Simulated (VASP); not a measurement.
# Zn (an interface model) in VASP: notebook

The runs below take Zn (an interface model) through relaxation of the atoms, single point, with PBE.

Everything below comes from runs of VASP 6.6.1. Logs are shortened: lines on timing, memory, paths and dates and some standing lists are left out, and cuts for length are marked.

**1. The crystal as given**

The cell holds a interface, 12 atoms: a = 2.686 Å, b = 2.686 Å, c = 29.525 Å, α = 90.00°, β = 90.00°, γ = 120.00°.

The cell was built by a generator and needn't be a form met in nature.

**2. Relaxation of the atoms, PBE**

INCAR reads:

```
ALGO = Normal
EDIFF = 1E-6
EDIFFG = -0.01
ENCUT = 520
GGA = PE
IBRION = 2
ISIF = 2
ISMEAR = 1
KPAR = 4
LASPH = True
LCHARG = False
LREAL = False
LWAVE = False
NELM = 120
NSW = 90
PREC = Accurate
SIGMA = 0.1
```

KPOINTS reads:

```
k-points
0
Gamma
  20 20 3
```

POSCAR reads:

```
Zn
1.0
    2.6859310000      0.0000000000      0.0000000000
   -1.3429655000      2.3260845200      0.0000000000
    0.0000000000      0.0000000000     29.5247377300
Zn
12
Direct
    0.0000000000      0.0000000000      0.0000000000
    0.3333330000      0.6666670000      0.0833333300
    0.0000000000      0.0000000000      0.1666666700
    0.3333330000      0.6666670000      0.2500000000
    0.6666670000      0.3333330000      0.3333333300
    0.0000000000      0.0000000000      0.4166666700
    0.6666670000      0.3333330000      0.5000000000
    0.0000000000      0.0000000000      0.5833333300
    0.3333330000      0.6666670000      0.6666666700
    0.6666670000      0.3333330000      0.7500000000
    0.3333330000      0.6666670000      0.8333333300
    0.6666670000      0.3333330000      0.9166666700
```

Potentials or basis: VASP PAW PBE potentials, release 64 (Zn).

Run with:

```console
> cat potpaw_PBE.64/Zn/POTCAR > POTCAR
> mpirun -np 4 vasp_std > vasp.out
```

OUTCAR:

```text
EDIFF = 1E-6
   EDIFFG = -0.01
   ENCUT = 520
   GGA = PE
   IBRION = 2
   ISIF = 2
   ISMEAR = 1
   LASPH = True
   LREAL = False
   NELM = 120
   NSW = 90
   PREC = Accurate

 ion  position               nearest neighbor table
   1  0.000  0.000  0.000-   2 2.91  12 2.91  12 2.91   2 2.91  12 2.91   2 2.91
   2  0.333  0.667  0.083-   1 2.91   3 2.91   1 2.91   1 2.91   3 2.91   3 2.91
   3  0.000  0.000  0.167-   4 2.91   2 2.91   4 2.91   4 2.91   2 2.91   2 2.91
   4  0.333  0.667  0.250-   3 2.91   5 2.91   5 2.91   3 2.91   3 2.91   5 2.91
   5  0.667  0.333  0.333-   4 2.91   4 2.91   6 2.91   6 2.91   6 2.91   4 2.91
   6  0.000  0.000  0.417-   7 2.91   5 2.91   7 2.91   7 2.91   5 2.91   5 2.91
   7  0.667  0.333  0.500-   6 2.91   8 2.91   6 2.91   8 2.91   6 2.91   8 2.91
   8  0.000  0.000  0.583-   7 2.91   9 2.91   7 2.91   7 2.91   9 2.91   9 2.91
   9  0.333  0.667  0.667-  10 2.91  10 2.91   8 2.91   8 2.91   8 2.91  10 2.91
  10  0.667  0.333  0.750-   9 2.91  11 2.91   9 2.91  11 2.91   9 2.91  11 2.91
  11  0.333  0.667  0.833-  10 2.91  10 2.91  12 2.91  12 2.91  10 2.91  12 2.91
  12  0.667  0.333  0.917-   1 2.91  11 2.91  11 2.91   1 2.91   1 2.91  11 2.91

  LATTYP: Found a hexagonal cell.
 ALAT       =     2.6859310000
 C/A-ratio  =    10.9923664197

  Lattice vectors:

 A1 = (   2.6859310000,   0.0000000000,   0.0000000000)
 A2 = (  -1.3429655000,   2.3260845200,   0.0000000000)
 A3 = (   0.0000000000,   0.0000000000,  29.5247377300)

Analysis of symmetry for initial positions (statically):
=====================================================================
 Subroutine PRICEL returns following result:

  LATTYP: Found a trigonal (rhomboedric) cell.
 ALAT       =     9.9630027770
 COS(alpha) =     0.9636604762

  Lattice vectors:

 A1 = (  -0.0000013430,   1.5507237887,  -9.8415791449)
 A2 = (   1.3429641570,  -0.7753607313,  -9.8415791449)
 A3 = (  -1.3429628141,  -0.7753630574,  -9.8415794402)

   3 primitive cells build up your supercell.

 Routine SETGRP: Setting up the symmetry group for a
 hexagonal supercell.

 Subroutine GETGRP returns: Found 12 space group operations
 (whereof  6 operations were pure point group operations)
 out of a pool of 24 trial point group operations.

The static configuration has the point symmetry C_3v.
 The point group associated with its full space group is D_3d.

Analysis of symmetry for dynamics (positions and initial velocities):
=====================================================================
 Subroutine PRICEL returns following result:

  LATTYP: Found a trigonal (rhomboedric) cell.
 ALAT       =     9.9630027770
[... 135 lines left out ...]
   EMIN   =  10.00;   EMAX   =-10.00  energy-range for DOS
   EFERMI =   0.00;   METHOD = LEGACY
   ISMEAR =     1;   SIGMA  =   0.10  broadening in eV -4-tet -1-fermi 0-gaus
   EFERMI_NEDOS =   21; number of points for ismear=-14 and -15
   IALGO  =     38    algorithm
   IMIX   =      4    mixing-type and parameters
     AMIX     =   0.40;   BMIX     =  1.00
     AMIX_MAG =   1.60;   BMIX_MAG =  1.00
  volume/ion in A,a.u.               =      15.37       103.73
  Fermi-wavevector in a.u.,A,eV,Ry     =   1.507394  2.848562 30.915668  2.272238
  Thomas-Fermi vector in A             =   2.617986
   LORBIT       =      0    0 simple, 1 ext, 2 COOP (PROOUT), +10 PAW based schemes
   GGA     = PE    functional components
   LHFCALC =     F    Hartree Fock is set to
   AEXX    =    0.0000 exact exchange contribution
   IVDW    =     0    specifies the selected vdW correction
   LEPSILON=     F    determine dielectric tensor
   LRPA    =     F    only Hartree local field effects (RPA)
 conjugate gradient relaxation of ions
 non-spin polarized calculation
 Methfessel and Paxton  Order N= 1 SIGMA  =   0.10
  energy-cutoff  :      520.00
  volume of cell :      184.46
 maximum number of plane-waves:      5043
   NGX =  9   NGY =  9   NGZ =109

--------------------------------------- Ionic step        1  -------------------------------------------

 number of electron     144.0000019 magnetization

 Free energy of the ion-electron system (eV)
  ---------------------------------------------------
  ext. energy  EPLUGINS =         0.00000000
  ---------------------------------------------------
  free energy    TOTEN  =       -13.15197726 eV

  energy without entropy =      -13.15157858  energy(sigma->0) =      -13.15184437

------------------------ aborting loop because EDIFF is reached ----------------------------------------

  FORCE on cell =-STRESS in cart. coord.  units (eV):
  Direction    XX          YY          ZZ          XY          YZ          ZX
  --------------------------------------------------------------------------------------
  -------------------------------------------------------------------------------------
  Total       -0.6796129     -0.6796129     -0.6703851     -0.0000000      0.0000000      0.0000000
  in kB       -5.9029050     -5.9029052     -5.8227553     -0.0000000      0.0000000      0.0000000
  external PRESSURE =      -5.8761885 kB  Pullay stress =       0.0000000 kB
[... 125 lines left out ...]
--------------------------------------- Ionic step        4  -------------------------------------------

 number of electron     144.0000008 magnetization

 Free energy of the ion-electron system (eV)
  ---------------------------------------------------
  ext. energy  EPLUGINS =         0.00000000
  ---------------------------------------------------
  free energy    TOTEN  =       -13.15374336 eV

  energy without entropy =      -13.15323601  energy(sigma->0) =      -13.15357424

 E-fermi :   3.0004     XC(G=0): -11.4983

 val. band max:        2.9978776594   @ k =   0.3500   0.3000   0.3333
 cond. band min:       3.0076357590   @ k =   0.4500   0.1000   0.3333
 fundamental gap:      0.0097580996
 Fermi energy:         3.0003683377

 k-point     1 :       0.0000    0.0000    0.0000
  band No.  band energies     occupation
      1      -7.2769      2.00000
      2      -7.1082      2.00000
      3      -7.1082      2.00000
      4      -6.6209      2.00000
      5      -6.6209      2.00000
      6      -5.9881      2.00000
[... 2077 lines left out ...]
     83       9.3546      0.00000
     84       9.4007      0.00000

 [... further k-points ...]

 [bands above 84 left out]

------------------------ aborting loop because EDIFF is reached ----------------------------------------

  FORCE on cell =-STRESS in cart. coord.  units (eV):
  Direction    XX          YY          ZZ          XY          YZ          ZX
  --------------------------------------------------------------------------------------
  -------------------------------------------------------------------------------------
  Total       -0.5838984     -0.5838984     -0.5308714      0.0000000      0.0000000     -0.0000000
  in kB       -5.0715588     -5.0715590     -4.6109832      0.0000000      0.0000000     -0.0000000
  external PRESSURE =      -4.9180336 kB  Pullay stress =       0.0000000 kB
[... 27 lines left out ...]
  FREE ENERGIE OF THE ION-ELECTRON SYSTEM (eV)
  ---------------------------------------------------
  free  energy   TOTEN  =       -13.1537433585 eV

  energy  without entropy=      -13.1532360122  energy(sigma->0) =      -13.15357424

 reached required accuracy - stopping structural energy minimisation
```

OSZICAR:

```text
N       E                     dE             d eps       ncg     rms          rms(c)
DAV:   1     0.122314756807E+04    0.12231E+04   -0.66387E+04 20820   0.267E+03
DAV:   2     0.126215349572E+03   -0.10969E+04   -0.10612E+04 20812   0.578E+02
DAV:   3    -0.909861051217E+01   -0.13531E+03   -0.13123E+03 21238   0.183E+02
[... 23 lines left out ...]
       N       E                     dE             d eps       ncg     rms          rms(c)
DAV:   1    -0.131530285453E+02   -0.95942E-05   -0.27479E+00 21820   0.643E+00    0.900E-02
DAV:   2    -0.131537407075E+02   -0.71216E-03   -0.70919E-03 22006   0.528E-01    0.412E-02
DAV:   3    -0.131537454444E+02   -0.47370E-05   -0.24873E-04 23544   0.326E-01    0.342E-02
DAV:   4    -0.131537431395E+02    0.23049E-05   -0.16387E-05 29312   0.869E-02    0.113E-02
DAV:   5    -0.131537433585E+02   -0.21898E-06   -0.77630E-06 21506   0.246E-02
   4 F= -.13153743E+02 E0= -.13153574E+02  d E =-.176609E-02
```

It took 19 min on 4 MPI ranks of Intel Xeon Platinum 8488C (Sapphire Rapids), shared host; peak memory 1.2 GiB.

Results:

```yaml
Free_energy: -13.1537 eV
Energy_gained_by_relaxing: 0.1 meV/atom
Ionic_steps: 4
Pressure_after_relaxing: -0.5 GPa
Largest_force_after_relaxing: 0.008 eV/Å
Band_gap_on_the_k_mesh: none (metal or under the smearing width)
```

Forces in eV/Å, atoms in the order of the input:
```
Zn   0.000  0.000  0.008
Zn   0.000  0.000 -0.002
Zn   0.000  0.000  0.002
Zn   0.000  0.000 -0.008
Zn   0.000  0.000  0.008
Zn   0.000  0.000 -0.002
Zn   0.000  0.000  0.002
Zn   0.000  0.000 -0.008
Zn   0.000  0.000  0.008
Zn   0.000  0.000 -0.002
Zn   0.000  0.000  0.002
Zn   0.000  0.000 -0.008
```

Step by step:
```tsv
step	energy change (eV)	largest force (eV/Å)	pressure (GPa)
1	0.0000	0.0256	-0.59
2	-0.0003	0.0221	-0.50
3	-0.0010	0.0144	-0.50
4	-0.0018	0.0079	-0.49
```

Final structure:
```
CELL_PARAMETERS angstrom
2.68593 0.00000 0.00000
-1.34297 2.32608 0.00000
0.00000 0.00000 29.52474
ATOMIC_POSITIONS crystal
Zn 0.00000 0.00000 0.00034
Zn 0.33333 0.66667 0.08375
Zn 0.00000 0.00000 0.16625
Zn 0.33333 0.66667 0.24966
Zn 0.66667 0.33333 0.33367
Zn 0.00000 0.00000 0.41709
Zn 0.66667 0.33333 0.49958
Zn 0.00000 0.00000 0.58299
Zn 0.33333 0.66667 0.66701
Zn 0.66667 0.33333 0.75042
Zn 0.33333 0.66667 0.83291
Zn 0.66667 0.33333 0.91633
```

**3. Single point, PBE**

INCAR reads:

```
SYSTEM = Zn
ALGO = Normal ; EDIFF = 1E-6
ENCUT = 520 ; GGA = PE
ISIF = 2 ; ISMEAR = 1
KPAR = 4 ; LASPH = .True.
LCHARG = .False. ; LREAL = .False.
LWAVE = .False. ; NELM = 80
PREC = Accurate ; SIGMA = 0.1
```

KPOINTS reads:

```
k-points
0
Gamma
  20 20 3
  0 0 0
```

POSCAR reads:

```
Zn                                      
1.0
    2.6859310000      0.0000000000      0.0000000000
   -1.3429655000      2.3260845200      0.0000000000
    0.0000000000      0.0000000000     29.5247377300
  Zn            
    12
Direct
     1.0000000000000000    1.0000000000000000    0.0003410221872404
     0.3333330000000032    0.6666669999999968    0.0837524179388616
     0.0000000000000000    1.0000000000000000    0.1662475820611384
     0.3333330000000032    0.6666669999999968    0.2496589778127596
     0.6666669999999968    0.3333330000000032    0.3336743521872425
     1.0000000000000000    0.0000000000000000    0.4170857579388574
     0.6666669999999968    0.3333330000000032    0.4995809120611405
     0.0000000000000000    0.0000000000000000    0.5829923078127617
     0.3333330000000032    0.6666669999999968    0.6670076921872383
     0.6666669999999968    0.3333330000000032    0.7504190879388596
     0.3333330000000032    0.6666669999999968    0.8329142420611425
     0.6666669999999968    0.3333330000000032    0.9163256478127575
```

Potentials or basis: VASP PAW PBE potentials, release 64 (Zn).

Run with:

```console
> cat potpaw_PBE.64/Zn/POTCAR > POTCAR
> mpirun -np 4 vasp_std > vasp.out
```

Run time: 10 min. Hardware: 4 MPI ranks of Intel Xeon Platinum 8488C (Sapphire Rapids), shared host; peak memory 1.2 GiB.

It converged, with:

| Property | Result |
| --- | --- |
| Free energy | -13.1537 eV |
| Pressure | -0.6 GPa |
| Largest force | 0.008 eV/Å |
| Band gap on the k mesh | none (metal or under the smearing width) |

Forces on the atoms (eV/Å):
```
Zn   0.000  0.000  0.008
Zn   0.000  0.000 -0.002
Zn   0.000  0.000  0.002
Zn   0.000  0.000 -0.008
Zn   0.000  0.000  0.008
Zn   0.000  0.000 -0.002
Zn   0.000  0.000  0.002
Zn   0.000  0.000 -0.008
Zn   0.000  0.000  0.008
Zn   0.000  0.000 -0.002
Zn   0.000  0.000  0.002
Zn   0.000  0.000 -0.008
```

Levels at points of the mesh, in eV from the Fermi level:
```
           k point  band 70  band 71  band 72  band 73  band 74  band 75
(0.00, 0.00, 0.00)    -5.16    -5.16    -3.48    -2.86    -0.81    -0.81
(0.50, 0.00, 0.00)    -1.76    -1.43    -1.43    -0.37    -0.37     0.27
```
